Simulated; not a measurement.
# ZrP, relaxed from a wurtzite start to space group P6_3/mmc (read at 0.02 Å)

Computed with an electronic-structure code (plane waves, PAW, 420 eV cutoff): PBE, scalar-relativistic, no spin polarisation, Γ-centred 10×10×8 mesh, 0.05 eV Gaussian smearing; PAW files: the program's generated set soft_2.

```
Zr P
1.0
     4.46825    0.00000    0.00000
    -2.23413    3.86962    0.00000
     0.00000    0.00000    5.20611
Zr P
2 2
Cartesian
  2.2341 1.2899 0.3259
  0.0000 2.5797 2.9290
  2.2341 1.2899 2.9290
  0.0000 2.5797 0.3259
```

The start was a prototype's sites filled with these elements. The Crystallography Open Database lists the compound in space group Fm-3m (rock salt), so this is a trial structure.

The cell is relaxed to zero pressure at this level.

Path: Γ–M–K–Γ–A–L–H–A | L–M | H–K, with Γ = (0.000, 0.000, 0.000), M = (0.500, 0.000, 0.000), K = (0.333, 0.333, 0.000), A = (0.000, 0.000, 0.500), L = (0.500, 0.000, 0.500), H = (0.333, 0.333, 0.500) in reciprocal vectors of the calculation's cell.

Q: Is it a metal or an insulator, and if it has a gap, where are the band edges on this path?

A: A metal: bands cross the Fermi level.

Bands as a text map, energy in eV from the Fermi level (dashes), each leg drawn with the same width:
```
  2.86 |*   ********    **   *        *** **********  **  *************    
  2.57 |   **       *******        *     ******     **  * ****  *   *******
  2.29 |  ** *       *    **    *** **         *****     * *       *       
  2.00 |**  * ****  *  ***  ****   *             **         *    *****     
  1.71 |     *    ***  **         * **         **  **  ***   *      * **   
  1.43 |      ************       *    ***    **      ***      *****     ***
  1.14 |    ********   *        *  *    *****         *   *********  *     
  0.86 |   *        ***   *    *  *      *                  *   *     * ***
  0.57 |  ***             **  *           *          *      ****       *   
  0.29 | **  *           *  *    *         ***            ** *             
  0.00 |**----*-------------**--*-------------**----*-------***-----***----
 -0.29 |*      ***      *    * *                ****           *****   *   
 -0.57 |*         *          **                                *    **  *  
 -0.86 | ***       *** *   ** *                                 *     **** 
 -1.14 |    **        *   * *                                    *       **
 -1.43 |  *   ******** * * *   *                                  *        
 -1.71 |   *  *******  **                                        **        
 -2.00 |             **   *                                     *        **
 -2.29 |    **           *      *                              *        *  
 -2.57 |    **          * *                                   ***      *   
 -2.86 |   *  **********         *                         ****  ** *******
 -3.14 |  *  ********  *****             *************    ********** *     
 -3.43 |******      **** *******  *    ****************   *******  **    **
 -3.71 |***          ** ***************                ***           ******
 -4.00 |   *       **  ****     *  *                           *           
 -4.29 |    *******              *****                  **    *   *    *   
 -4.57 |                              *                *     * ***    *    
 -4.86 |                               **             *     * *      *     
        Γ      M      K      Γ      A      L      H      AL       MH      K
```

A formal count (Zr⁴⁺, P³⁻) leaves 1 electron a formula unit beyond the anions' closed shells. It goes into the bands above the anion p states, which fits the metal found.

It ran for 35 s on 2 threads of Arm Neoverse V2 (shared host), peak memory 0.55 GiB.
